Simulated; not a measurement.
A crystal relaxed with r2SCAN has space group Pmn2_1 (No. 31) and a = 3.494 Å, b = 7.196 Å, c = 5.008 Å.

| atom | site | x | y | z |
| --- | --- | --- | --- | --- |
| B | 2a | 0.0000 | 0.6027 | 0.0076 |
| P | 2a | 0.5000 | 0.5980 | 0.7841 |
| Xx | 2a | 0.0000 | 0.1366 | 0.0026 |
| P | 2a | 0.5000 | 0.1578 | 0.7057 |

The r2SCAN gap is direct at Γ: 0.80 eV. With HSE06 the gap is 1.22 eV and direct, at Γ. Meshes: r2SCAN 8×4×6, HSE06 4×2×4. r2SCAN's ε∞ is 8.7, 9.1 and 8.7 along x, y and z.

Problem. Which element is Xx?
A. In
B. Al
C. Ga
D. Tl

Solution. B. Xx is Al: an ordered 8-atom cell of AlBP2 on the zincblende lattice (Pmn2_1). B is surrounded by 4 P at 1.99–2.08 Å; P is surrounded by 3 B at 2.00–2.08 Å and 1 Al at 2.37 Å; Al is surrounded by 4 P at 2.30–2.37 Å; P is surrounded by 1 B at 1.99 Å and 3 Al at 2.30–2.35 Å.

The calculation is spin-unpolarised, and the structure need not be a phase that has been made.

The meshes of the hybrids are coarse, so their gaps aren't converged to the digits shown.

Run times: 7 timed runs behind this (inputs of 8 atoms) needed 6.6 to 90 s of wall time each (median 25 s), on 4 threads of Intel Xeon Platinum 8488C (Sapphire Rapids). For example: r2SCAN single point, 9.7 s; HSE06 single point, 46 s. This isn't a like-for-like benchmark. The hosts were shared, and the program was a development build.
